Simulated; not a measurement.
The calculation used DFT PBE, scalar-relativistic, plane waves, PAW. All cells share a 420 eV cutoff and Γ-centred k meshes spaced about 0.3 Å⁻¹ or finer (0.25 for metals, 2π included). Collinear spin where magnetic atoms keep a moment.

Temperature and zero-point effects are left out.

Compare these two cells of Y5F, each relaxed at this level.

1. (no moments)

```xyz
6
Lattice="-4.0274 4.0274 2.5310 4.0274 -4.0274 2.5310 4.0274 4.0274 -2.5310" Properties=species:S:1:pos:R:3 pbc="T T T"
Y     0.0000    0.0000    0.0000
Y     1.6034    4.8256    0.0000
Y     3.2292    1.6034    0.0000
Y     2.4240   -0.7982    2.5310
Y     0.7982    2.4240    2.5310
F     0.0000    0.0000    2.5310
```

2. (ferromagnetic moments up to 0.3 μB)

```xyz
6
Lattice="3.6343 0.0000 0.0000 -1.8172 3.1474 0.0000 0.0000 0.0000 15.1205" Properties=species:S:1:pos:R:3 pbc="T T T"
Y     1.8172    1.0491    6.2432
Y     0.0000    0.0000    9.1742
Y     0.0000    0.0000   14.9816
Y     0.0000    2.0983    3.4236
Y     0.0000    2.0983   12.0678
F     0.0000    0.0000    2.1325
```

Question: Which is lower in energy, and by how much?

Answer: Cell 2 is lower, by 17 meV/atom. Cell 1 has space group I4/m (No. 87), 27.4 Å³/atom and no gap on its mesh; cell 2 has space group P3m1 (No. 156), 28.8 Å³/atom and no gap. Counting Y atoms around F (those within 1.25 times the shortest such distance or 1.15 times the sum of covalent radii, 1.27 where that leaves under three), cell 1 has F 6 and cell 2 has F 4. Their magnetic states differ too, which can make part of the margin. The lower one is the more open, so pressure narrows the difference. In cell 1, Y on a site of symmetry 4/m is surrounded by 2 F at 2.53 Å and 12 Y at 3.59–3.61 Å; Y on a site of symmetry m is surrounded by 1 F at 2.55 Å and 12 Y at 3.58–3.61 Å; F is surrounded by 6 Y at 2.53–2.55 Å. In cell 2, around Y on its first site lie 12 Y at 3.51–3.63 Å; around Y on its second site lie 12 Y at 3.57–3.63 Å; around F lie 1 Y at 2.27 Å and 3 Y at 2.46 Å; 3 more sites not described. Both come from trial cells of a structure search, whose lowest cell (P-1, 28.5 Å³/atom) lies 57 meV/atom below the lower of the two.

For metals, differences of a few meV/atom aren't resolved. Another magnetic order may lie lower. Trial moments fell under 0.15 μB along the way in I4/m; another start might hold them. With atoms moved at random, cell 1 came back. Cell 2 had no clear such test and can be a saddle point. Some types were kept out of the candidates beforehand, so the set may lack a known form.

Wall time of the runs, where recorded: PBE single point (2 runs, 6 atoms), 6.6 to 6.7 s each on one thread; PBE cell relaxation (3 runs, 6 to 24 atoms), 60 s to 2.4 min each on 1 to 4 threads. They ran on AMD EPYC 9R45 (Zen 5). Launch command of the longest: `dft run input.yaml --threads 4 --pin off --max-ram 10240MiB --backend cpu --events-out ev --progress --plain --runs-dir out`. Each time covers all that its run computed. The hosts were shared, and the program was a development build.
